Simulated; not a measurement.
Cu Kα1 powder pattern (kinematic, no thermal factors).
| 2θ (°) | relative intensity |
| --- | --- |
| 14.53 | 100 |
| 22.75 | 17 |
| 23.91 | 31 |
| 27.10 | 90 |
| 29.29 | 38 |
| 31.76 | 16 |
| 37.41 | 10 |
| 39.96 | 49 |
| 42.73 | 44 |
| 43.75 | 7 |
| 44.57 | 7 |
| 46.47 | 3 |
| 47.10 | 6 |
| 48.95 | 18 |
| 50.31 | 51 |
| 50.62 | 16 |
| 51.92 | 4 |
| 55.88 | 4 |
| 57.95 | 3 |
| 60.73 | 3 |
| 60.75 | 5 |
| 61.39 | 16 |
| 62.92 | 3 |
| 63.43 | 5 |
| 64.96 | 15 |
| 65.75 | 2 |
| 66.36 | 7 |
| 67.46 | 4 |
| 70.89 | 4 |
| 72.57 | 8 |
| 72.71 | 2 |
| 74.04 | 2 |
| 74.48 | 9 |
| 75.20 | 3 |
| 75.22 | 15 |
| 78.41 | 1 |
| 79.79 | 1 |
| 80.11 | 13 |
| 80.35 | 8 |
| 82.93 | 4 |
| 86.21 | 5 |
| 86.35 | 2 |
| 87.62 | 1 |
| 88.04 | 6 |
| 89.32 | 6 |

The pattern is computed from a structure relaxed with DFT PBE, scalar-relativistic, plane waves, PAW. No spin polarisation. Its elements are As, Hf, K.

Question: Give the structure.

Answer: KHfAs.
Space group P6_3/mmc (No. 194). a = 4.509 Å, b = 4.509 Å, c = 12.187 Å, α = 90.00°, β = 90.00°, γ = 120.00°
| atom | site | symmetry | x | y | z |
| --- | --- | --- | --- | --- | --- |
| K | 2a | -3m. | 0.0000 | 0.0000 | 0.0000 |
| Hf | 2d | -6m2 | 0.3333 | 0.6667 | 0.7500 |
| As | 2c | -6m2 | 0.3333 | 0.6667 | 0.2500 |

A pattern alone doesn't exclude other cells with like lines; this is the one computed.

Another cell of KHfAs relaxed alike, in P-6m2, lies 16 meV/atom lower, so this cell isn't the stable form at this level.

It was reached by relaxing an invented guess, and it needn't be the stable form of this composition.

Wall time of the runs, where recorded: PBE cell relaxation (2 runs, 3 to 6 atoms), 33 to 45 s each; PBE single point (6 atoms), 1.8 min. They ran on one thread of AMD EPYC 9R14 (Zen 4). Launch command: `dft run input.yaml --threads 1 --pin off --max-ram 2560MiB --backend cpu --events-out ev --progress --plain --runs-dir out`. The times give a sense of scale, and aren't a controlled comparison. The hosts were shared, and the program was a development build.
